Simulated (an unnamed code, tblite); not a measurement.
GaP: GFN2-xTB, run from Python

These are simulated results from tblite 0.8.0, not measurements. The cell was built from a prototype and was relaxed with r2SCAN in plane waves (unnamed code). It may be hypothetical. It is a single sheet, repeated along a and b, with vacuum along c. All runs are without spin polarisation.

The sheet's in-plane cell has a = 3.869 Å, b = 3.869 Å (γ = 120.0°), and its outermost atoms lie 0.27 Å apart along the normal. Ga is surrounded by 3 P at 2.25 Å; P is surrounded by 3 Ga at 2.25 Å.

tblite solves periodic systems at the zone centre alone, so the script builds a cluster of 3×3×1 conventional cells (18 atoms), which folds in a coarse mesh of k points.

The script, run.py:

```python
import json
from ase import Atoms
from ase.build import make_supercell
from ase.units import Bohr, GPa, Hartree
from tblite.interface import Calculator

atoms = Atoms(['Ga', 'P'],
              cell=[[3.86904606, 0.0, 0.0], [-1.93452303, 3.35069217, 0.0], [0.0, 0.0, 24.6]],
              scaled_positions=[[0.333333333, 0.666666667, 0.327801779], [0.666666667, 0.333333333, 0.338864887]],
              pbc=True)
cluster = make_supercell(atoms, [[3, 0, 0], [0, 3, 0], [0, 0, 1]])
calc = Calculator('GFN2-xTB', cluster.numbers, cluster.positions / Bohr, lattice=cluster.cell[:] / Bohr, periodic=cluster.pbc)
calc.set('temperature', 0.02 / Hartree)
calc.set('max-iter', 150)
res = calc.singlepoint()
levels = res.get('orbital-energies') * Hartree
nv = round(res.get('orbital-occupations').sum() / 2)
cells = len(cluster) // len(atoms)
out = {'energy_per_cell': res.get('energy') * Hartree / cells, 'homo': levels[nv - 1], 'lumo': levels[nv],
       'stress': (-res.get('virial') * Hartree / cluster.get_volume() / GPa).tolist(), 'charges': res.get('charges')[:len(atoms)].tolist(), 'electrons': 2 * nv / cells}
json.dump(out, open('results.json', 'w'))
for key, value in out.items():
    print(key, value)
```

Command: `python run.py`.

The log:

```
------------------------------------------------------------
  cycle        total energy    energy error   density error
------------------------------------------------------------
      1     -32.65390682899  -3.2840759E+01   4.2134470E-01
      2     -33.50148528791  -8.4757846E-01   2.1438288E-01
      3     -33.51467674052  -1.3191453E-02   1.5122051E-01
      4     -33.51394089965   7.3584087E-04   3.5389118E-02
      5     -33.51568091649  -1.7400168E-03   1.6888647E-02
      6     -33.51572529736  -4.4380873E-05   1.0584917E-02
      7     -33.51572741380  -2.1164403E-06   3.0675363E-03
      8     -33.51572892166  -1.5078570E-06   8.7338783E-04
      9     -33.51572839075   5.3091096E-07   9.1627093E-04
     10     -33.51572893368  -5.4293194E-07   1.1816336E-04
     11     -33.51572893905  -5.3755613E-09   7.7072127E-05
     12     -33.51572894181  -2.7520457E-09   6.4018988E-06
------------------------------------------------------------

energy_per_cell -101.33438201372572
homo -10.445379999133404
lumo -9.774547965726088
stress [[1.9596106616615545, -5.784457426249598e-07, -3.8750529111641294e-09], [-5.784457426381058e-07, 1.9596100127209322, 6.45424081076915e-09], [-3.875052905649235e-09, 6.454240809579213e-09, 0.13491895022173117]]
charges [0.23704977523213466, -0.2370498136548006]
electrons 8.0
```

The cycle table is in hartree for the whole cluster, and the lines after it are in eV (the energy for one cell). The printed stress is in GPa and positive in compression, and the pressure is its mean diagonal, here averaged over the vacuum too.

GFN2-xTB gives a gap of 0.67 eV. On the same cell, plane-wave PBE (unnamed code, 12×12×1 k points and the special points) gives a gap of 1.69 eV and r2SCAN a gap of 2.19 eV; on shared hosts these took about 12 and 31 core-seconds on the 2-atom cell. Semilocal gaps usually lie below measured ones. xTB was fitted to molecules, so gaps, charges and pressures of solids can be far off, and the gap also depends on the size of the cluster.

xTB was fitted mostly to molecules, and a small cluster samples few k points, so gaps, pressures and kinks along a curve can be far from a solid's.
